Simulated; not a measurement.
An As vacancy next to H started in the widest void in zincblende InAs, 64 atoms, charge 0

All numbers come from an electronic-structure code (PAW, plane waves, no spin–orbit coupling) at the single k point (¼, ¼, ¼) without its symmetry partners. The atoms were relaxed with PBEsol in a fixed cell; other functionals are single points on those atoms unless said otherwise. The valence top and gap of the host come from its small cell on a dense mesh, with the band extrema sought between the mesh points, lined up by the mean potential, PBEsol gap 0.00 eV, r²SCAN gap 0.14 eV.

Relaxed structure:

```
In As H
1.0
    12.17468    0.00000    0.00000
     0.00000   12.17468    0.00000
     0.00000    0.00000   12.17468
In As H
32 31 1
Direct
  0.00256 0.99855 0.00067
  0.00087 0.99734 0.49989
  0.00494 0.50029 0.00111
  0.99908 0.50440 0.49778
  0.50062 0.99947 0.99901
  0.49781 0.00007 0.49498
  0.50104 0.50449 0.99754
  0.50277 0.49421 0.49029
  0.25100 0.24994 0.99759
  0.25023 0.25155 0.49839
  0.25707 0.74808 0.99362
  0.25362 0.74789 0.49954
  0.75252 0.24878 0.00246
  0.74682 0.24555 0.49754
  0.74920 0.75020 0.00261
  0.71418 0.73631 0.54019
  0.24996 0.99732 0.24866
  0.25376 0.99691 0.74903
  0.24934 0.49936 0.24713
  0.25822 0.50248 0.74919
  0.75112 0.99386 0.25468
  0.75777 0.99940 0.75114
  0.75385 0.50064 0.25487
  0.76902 0.48557 0.76634
  0.00068 0.24935 0.24915
  0.00460 0.24991 0.74929
  0.99425 0.74723 0.25780
  0.00222 0.75246 0.74507
  0.49912 0.24715 0.24343
  0.50145 0.24698 0.74427
  0.50081 0.74944 0.25103
  0.53386 0.75145 0.72872
  0.12682 0.12484 0.12421
  0.12778 0.12286 0.62326
  0.12611 0.62857 0.12519
  0.12782 0.62356 0.62482
  0.62742 0.12003 0.12536
  0.62664 0.11913 0.62416
  0.62699 0.62321 0.12722
  0.37579 0.37649 0.12060
  0.37836 0.37516 0.62126
  0.37655 0.87325 0.12345
  0.38130 0.87144 0.62401
  0.87691 0.37687 0.12497
  0.87595 0.37228 0.61970
  0.87691 0.87305 0.12635
  0.87210 0.87064 0.62037
  0.37331 0.12602 0.37126
  0.37673 0.12458 0.87307
  0.37474 0.62193 0.37198
  0.39226 0.63227 0.86066
  0.87671 0.12294 0.37460
  0.87933 0.12682 0.87597
  0.86006 0.63182 0.39189
  0.87973 0.62957 0.87695
  0.12363 0.37644 0.37386
  0.12897 0.37766 0.87215
  0.12623 0.87209 0.37534
  0.12707 0.87343 0.87395
  0.62551 0.36761 0.36750
  0.62307 0.37246 0.87460
  0.62618 0.86767 0.38239
  0.62972 0.87757 0.87615
  0.60041 0.58244 0.55526
```

Chemical potentials μ are those of reference phases of the elements at zero temperature by the same functional (the usual solids, diamond for C, grey Sn, and the molecules H2, N2, O2, F2, Cl2, Br2 and S8).

```tsv
functional	E(defect) − E(host) − Σ nμ + q·E_VBM (eV)	monopole (eV)	alignment (eV)	formation energy at E_F = VBM (eV)	moment (μB)	wall time, shared host
PBEsol	2.18	0.00	0.00	2.18	0 (no spin)	20 s on NVIDIA GB200 (relaxation)
r²SCAN	2.66	0.00	0.00	2.66	0 (no spin)	5.3 s on NVIDIA GB200
```

r²SCAN one-electron levels near the gap (the ten most localised at most), from the host's valence top:

| level (eV) | spin | filling | atoms sharing it | element of the atom with most weight |
| --- | --- | --- | --- | --- |
| -0.29 | both | 2.00 | 42.7 | spread |
| -0.22 | both | 2.00 | 45.8 | spread |

All elements are taken at their own reference at once; growth conditions shift these energies, within the limits that competing phases set.

One k point and a cell of this size can leave errors of several tenths of an eV in such numbers.
